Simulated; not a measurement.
## PtS-type AcS

The computed numbers are results of PBE, scalar-relativistic (no spin polarisation) in a plane-wave PAW code at 600 eV, 8×8×6 k-mesh, Gaussian smearing of 0.05 eV. The datasets are the program's generated set soft_2.

```xyz
4
Lattice="4.5333 0.0000 0.0000 0.0000 4.5333 0.0000 0.0000 0.0000 7.5348" Properties=species:S:1:pos:R:3 pbc="T T T"
Ac    0.0000    2.2666    0.0000
Ac    2.2666    0.0000    3.7674
S     0.0000    0.0000    1.8837
S     0.0000    0.0000    5.6511
```

This is a trial structure made by placing the elements on a prototype's sites, so it needn't be the stable form.

The geometry was relaxed with PBE and stays fixed; the gap of the first row includes a band path, the others are on their meshes. A negative pressure means that the level wants a smaller cell.

| level | k-mesh | gap (eV) | P (GPa) | f electrons (Löwdin) | rough cost (core-min) |
| --- | --- | --- | --- | --- | --- |
| PBE | 8×8×6 | metal | 0.0 | 0.39 | – |

Question: One more run on this cell gave a gap of zero (metallic), a pressure of -1.7 GPa. Which level was it?
A. LDA (8×8×6)
B. PBEsol (8×8×6)
C. PBE with spin–orbit coupling (8×8×6)
D. r²SCAN (8×8×6)

Answer: B.

Question: One more run on this cell gave a gap of zero (metallic), a pressure of -0.1 GPa. Which level was it?
A. PBE with spin–orbit coupling (8×8×6)
B. PBEsol (8×8×6)
C. r²SCAN (8×8×6)
D. LDA (8×8×6)

Answer: A.

The levels offered and not asked for:
| level | k-mesh | gap (eV) | P (GPa) | f electrons (Löwdin) | rough cost (core-min) |
| --- | --- | --- | --- | --- | --- |
| r²SCAN | 8×8×6 | metal | 0.3 | 0.38 | 1.1 |
| LDA | 8×8×6 | metal | -2.7 | 0.39 | 0.7 |

**Reading the ladder.**

To first order a pressure P at this geometry moves the equilibrium volume by ΔV/V ≈ P/B0, with B0 = 42 GPa from PBE's equation of state: r²SCAN 0.27/42.3 = +0.6 %, about 39.0 Å³/atom; PBEsol −1.73/42.3 = −4.1 %, about 37.1 Å³/atom; LDA −2.71/42.3 = −6.4 %, about 36.2 Å³/atom (from 38.71). These are estimates, not relaxations, and those over 6 % overshoot where the cell shrinks, since it stiffens.

The pressures rise from LDA over PBEsol to PBE. The gradient terms favour an uneven density and so weaken the binding; PBEsol's are smaller than PBE's, and LDA has none.

Pressures are a third of the stress tensor's trace; costs are rough, on shared cores.
